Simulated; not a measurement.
An input:

```yaml
crystal:
  lattice:
    - [2.5146489032, 0.0, 0.0]
    - [-1.2573244516, 2.1777498318, 0.0]
    - [0.0, 0.0, 8.8354671624]
  atoms:
    - { symbol: Cr, position: [0.0, 0.0, 0.0] }
    - { symbol: Cr, position: [1.0, 1.0, 0.5] }
    - { symbol: Cr, position: [0.3333333333, 0.6666666667, 0.25] }
    - { symbol: Cr, position: [0.6666666667, 0.3333333333, 0.75] }
hamiltonian:
  xc: revpbe
  pseudopotentials:
    kind: paw
    paw:
      Cr: "pseudopotentials/Cr.paw"
basis:
  ecutwfc: 420
  fft_grid_basis: typed
kpoints:
  mp_grid: { grid: [19, 19, 5], shift: [0, 0, 0] }
magnetization:
  spin_polarized: false
scf:
  occupations: { method: fermi_dirac, width: 0.1 }
output:
  write_density: true
  write_potential: true
  elf: true
  volumetric_format: npy
```

Terminal output

```
Engine: dft, aarch64-unknown-linux-gnu
Pseudopotentials: kind: paw
Pseudopotential: Cr, paw, valence charge 14, recommended cutoff 420 eV (normal) 
Functional definition: revPBE
  parameter kappa = 1.245
  parameter beta = 0.06672455060314922
  exchange = pbe_x(kappa = kappa, mu = beta*pi^2/3)
  correlation = pbe_c(beta = beta)
Crystal: 4 atoms, lattice volume = 48.385 Å³
Basis set: ecut = 420 eV, 947 PW (Γ)
Bands: 34, of which v1, the nominal top of the filled ones, is band 28 counted from 1 (27 counted from 0)
Symmetry: 24 space group operations
Space group: P63/mmc (ITA 194), of the structure as read, at distance tolerance 3.6e-5 Å
k-points: 120 of 1805
Non-local potential: Cr, projectors of the file, l = 0: 3, l = 1: 2, l = 2: 3, l = 3: 1
PAW form: soft (Blöchl's): semilocal exchange-correlation on the pseudo side does not see the compensation charge
PAW frozen core: Cr, regenerated for the run's functional, and the local potential with it (the file was generated under x = pbe(κ = 0.804, μ = 0.2195149727645171), c = pbe(β = 0.06672455060314922))
PAW one-centre angular grid: Cr, 590 points (default); XC on 64 Gauss nodes
Initial density: superposition of atomic densities (neutral atoms: chi_scale 0, normalization atom), corrected by the library's trained network
Initial wavefunctions: pseudopotential atomic-orbital guess
Functional: x = revpbe(κ = 1.245, μ = 0.2195149727645171), c = pbe(β = 0.06672455060314922)
SCF iter   1: F=—  HF=-13522.312645 eV  |F-HF|=—  |Δ(HF+E_count)|=         —  Δρ=8.05e-3  dr2=2.42e-2  ethr=1.77e-3  ⟨swp⟩=4.5  Hψ=25931  notcnv=0
automatic band count: the SCF goes on with 40 bands, as 34 were too few: the levels above may hold too much charge
SCF iter   2: F=—  HF=-13522.309494 eV  |F-HF|=—  |Δ(HF+E_count)|=   3.15e-3  Δρ=3.76e-3  dr2=5.56e-3  ethr=4.32e-5  ⟨swp⟩=1.2  Hψ=5803  notcnv=0
SCF iter   3: F=—  HF=-13522.308586 eV  |F-HF|=—  |Δ(HF+E_count)|=   9.08e-4  Δρ=5.06e-4  dr2=8.44e-5  ethr=9.92e-6  ⟨swp⟩=2.0  Hψ=5985  notcnv=0
SCF iter   4: F=—  HF=-13522.308565 eV  |F-HF|=—  |Δ(HF+E_count)|=   2.04e-5  Δρ=1.34e-4  dr2=7.26e-6  ethr=1.51e-7  ⟨swp⟩=2.4  Hψ=7502  notcnv=0
SCF iter   5: F=—  HF=-13522.308563 eV  |F-HF|=—  |Δ(HF+E_count)|=   1.88e-6  Δρ=4.50e-5  dr2=5.99e-7  ethr=1.30e-8  ⟨swp⟩=3.0  Hψ=9359  notcnv=0
SCF iter   6: F=-13522.308564 eV  HF=-13522.308564 eV  |F-HF|=4.44e-8  |Δ(HF+E_count)|=   3.11e-7  Δρ=1.45e-5  dr2=5.72e-8  ethr=1.79e-10  ⟨swp⟩=4.1  Hψ=13042  notcnv=0
SCF 1 converged in 6 iterations: F = -13522.308564 eV  dr2 = 5.72e-8
SCF converged after 6 iterations
Free energy (F): -13522.308564 eV
Harris-Foulkes:  -13522.308564 eV  (|F-HF|=4.44e-8)
Internal energy: -13522.090654 eV  (E = F + TS)
E sigma→0 (E₀):  -13522.199609 eV
Entropy (-TS):   -0.217910 eV (-54.477 meV/atom)
Fermi energy:    18.336861 eV
--- Per-component energies (eV) ---
  E_band       = -622.337048
  E_kinetic    = 1371.380372
  E_local      = -4878.360169  (includes V_loc(G=0)·N_el)
  E_nonlocal   = 312.731499
  E_hartree    = 2120.825467
  E_xc         = -559.548669
  E_vxc        = -713.055074  (∫ρ·V_xc dr)
  E_paw        = -4792.558815  (= ΣΔE_a)
  E_vpaw       = -956.696568  (= ΣTr[D̂ρ^β])
  E_aug_tail   = 0.001423  (compensation charges beyond the density's cutoff)
  E_ewald      = -7096.416066
  E_core_change = -0.145697  (= ΣΔE_core)
  E_smearing   = -0.217910  (= −TS)
  E_closure    = 0.000000  (closes the sum)
  Σ components = -13522.308564   (vs F -13522.308564, Δ=0.00e0)
--- Band table (eV; the first three rows and the last of 120) ---
  k-point 0: bands = ["-53.3252", "-53.2722", "-53.2578", "-53.2043", "-24.9154", "-24.5921", "-24.5827", "-24.2498", "-24.1431", "-24.1431", "-24.1163", "-24.1163", "-24.1006", "-24.1006", "-24.0736", "-24.0736", "10.7762", "12.7365", "12.7446", "14.3375", "16.8313", "16.8488", "17.2910", "17.9081", "17.9081", "17.9910", "17.9910", "18.1594", "18.1594", "18.2063", "18.2614", "18.2614", "19.4604", "19.4604", "19.8827", "19.8827", "20.1065", "20.1065", "20.5867", "20.5867"]
  k-point 1: bands = ["-53.3223", "-53.2849", "-53.2451", "-53.2072", "-24.8996", "-24.6898", "-24.4840", "-24.2665", "-24.1415", "-24.1415", "-24.1216", "-24.1216", "-24.0954", "-24.0954", "-24.0752", "-24.0752", "10.8665", "12.1109", "13.3603", "14.3002", "16.8844", "16.9182", "17.2587", "17.9227", "17.9227", "17.9985", "17.9985", "18.0109", "18.1485", "18.1485", "18.2401", "18.2401", "19.4932", "19.4932", "19.8118", "19.8118", "20.1876", "20.1876", "20.5534", "20.5534"]
  k-point 2: bands = ["-53.3139", "-53.3009", "-53.2289", "-53.2157", "-24.8535", "-24.7813", "-24.3901", "-24.3150", "-24.1369", "-24.1369", "-24.1298", "-24.1298", "-24.0870", "-24.0870", "-24.0799", "-24.0799", "11.1323", "11.5573", "13.8578", "14.1616", "17.0430", "17.1301", "17.1691", "17.5634", "17.9603", "17.9603", "17.9966", "17.9966", "18.1473", "18.1473", "18.1899", "18.1899", "19.5792", "19.5792", "19.6933", "19.6933", "20.3283", "20.3283", "20.4607", "20.4607"]
  k-point 119: bands = ["-53.1140", "-53.1137", "-53.0984", "-53.0981", "-24.7443", "-24.7364", "-24.7174", "-24.6931", "-24.6329", "-24.6175", "-24.5917", "-24.5721", "-24.4131", "-24.3953", "-24.3798", "-24.3685", "15.6629", "15.6748", "16.0464", "16.1058", "16.1980", "16.2416", "16.2830", "16.3157", "17.2098", "17.2470", "17.3026", "17.3293", "18.5949", "18.6377", "19.2479", "19.3022", "20.2219", "20.3581", "20.5203", "20.5328", "25.2247", "25.3935", "26.5348", "26.5986"]
```

The run behind this (4 atoms in its input) needed 10 s of wall time on 2 threads of Arm Neoverse N1. The host was shared, so the time is rough. The program was a development build.
